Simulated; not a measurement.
The cell is ZnS in the rocksalt structure; cell and atoms were relaxed with r2SCAN. The symmetry is Fm-3m (No. 225, cubic); conventional cell a = 5.062 Å, 16.21 Å³ an atom. Zn is surrounded by 6 S at 2.53 Å; S is surrounded by 6 Zn at 2.53 Å.

```
Zn S
1.0
     0.00000    2.53102    2.53102
     2.53102    0.00000    2.53102
     2.53102    2.53102    0.00000
Zn S
1 1
Direct
  0.00000 0.00000 0.00000
  0.50000 0.50000 0.50000
```

3 runs of the program on this cell differ in the functional (and in the settings that go with it). Levels are in eV from each run's valence top; v1 is the last filled band, c1 the first empty one.

Run A, mean stress 0.0 GPa (compression positive):
```
point     v5     v3     v1    c1    c2     c3
    Γ  -6.50  -0.64  -0.64  2.67  9.47   9.47
    X  -6.29  -5.44  -2.65  0.13  5.78  12.98
    U  -6.31  -4.63  -1.80  2.22  7.44   9.70
    L  -6.34  -5.53  -0.11  4.44  6.03   6.03
```

Run B, mean stress +1.0 GPa (compression positive):
```
point     v5     v3     v1    c1     c2     c3
    Γ  -8.12  -0.58  -0.58  3.17  10.15  10.15
    X  -7.92  -5.76  -2.72  0.73   6.26  13.59
    U  -7.95  -4.98  -1.89  2.84   8.05  10.53
    L  -7.97  -6.35  -0.15  4.86   6.72   6.72
```

Run C, mean stress -5.4 GPa (compression positive):
```
point     v5     v3     v1     c1    c2     c3
    Γ  -6.49  -0.64  -0.64   1.72  8.90   8.90
    X  -6.27  -5.40  -2.62  -0.54  5.25  11.73
    U  -6.30  -4.61  -1.80   1.60  6.80   8.89
    L  -6.32  -5.55  -0.11   3.67  5.37   5.37
```

Q: Match the runs to LDA, r2SCAN, HSE06.

A: A is r2SCAN, B is HSE06, C is LDA. In order of the gap: LDA none (overlap 0.54), r2SCAN 0.13, HSE06 0.73 eV. The stress vanishes for r2SCAN, which relaxed the cell.

Note: simulated data, non-magnetic, for a generated structure that need not be the stable one.

The stress of a hybrid is loosely converged in these runs.

Where bands overlap, v1 and c1 are numbered by the electron count and aren't everywhere filled or empty.

Overlapping bands make a metal at that level, for which these meshes are coarse; small forces, stresses and energy differences are uncertain.

The meshes of the hybrids are coarse, so their gaps aren't converged to the digits shown.

Cost: 6 timed runs behind this (inputs of 2 atoms) needed 0.62 to 35 s of wall time each (median 2.5 s), on 2 threads (processor not recorded). Among them: LDA single point, 0.62 s; r2SCAN single point, 1.9 s; r2SCAN relaxation, 4.8 s; HSE06 single point, 35 s. Launch command: `dft run input.yaml --threads 2 --pin off --max-ram 2211MiB --backend cpu --events-out ev --progress --plain --runs-dir out`. This isn't a like-for-like benchmark. The program was a development build.
